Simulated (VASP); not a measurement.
A run of VASP 6.6.1 is set up as follows.

File INCAR:

```
SYSTEM = CdO
ALGO = Fast
EDIFF = 1E-7
EDIFFG = -0.002
ENCUT = 520
GGA = PE
IBRION = 2
ISIF = 3
ISMEAR = 0
LASPH = .TRUE.
LCHARG = .FALSE.
LREAL = .FALSE.
LWAVE = .FALSE.
NELM = 80
NSW = 80
PREC = Accurate
PSTRESS = 0.001
SIGMA = 1.0
```

KPOINTS

```
k-points
0
G
  14 14 14
  0 0 0
```

Contents of POSCAR:

```
CdO                                     
1.0
    2.9466214762     -0.0000000000     -0.0000000000
    0.0000000000      2.9466214762     -0.0000000000
    0.0000000000      0.0000000000      2.9466214762
  Cd              O             
     1     1
Direct
     0.0000000000000000    0.0000000000000000    0.0000000000000000
     0.5000000000000000    0.5000000000000000    0.5000000000000000
```

Potentials or basis: VASP PAW PBE potentials, release 64 (Cd, O).

The run is started by

```sh
$ cat potpaw_PBE.64/Cd/POTCAR potpaw_PBE.64/O/POTCAR > POTCAR
$ mpirun -np 1 vasp_std > vasp.out
```

(1) Estimate the relaxed cell.

(2) What does it give for the relaxed volume?

Results:

(1) a = 2.949 Å, b = 2.949 Å, c = 2.949 Å, α = 90.00°, β = 90.00°, γ = 90.00°.

(2) 12.82 Å³/atom.

Caveat: the cell is relaxed towards a set pressure, so the enthalpy falls and the energy may rise.

Time and hardware: the PBE cell relaxation behind this (2 atoms in its input) took 21 s of wall time on one MPI rank of Intel Xeon 6975P-C (Granite Rapids). The host was shared, so the time is rough.
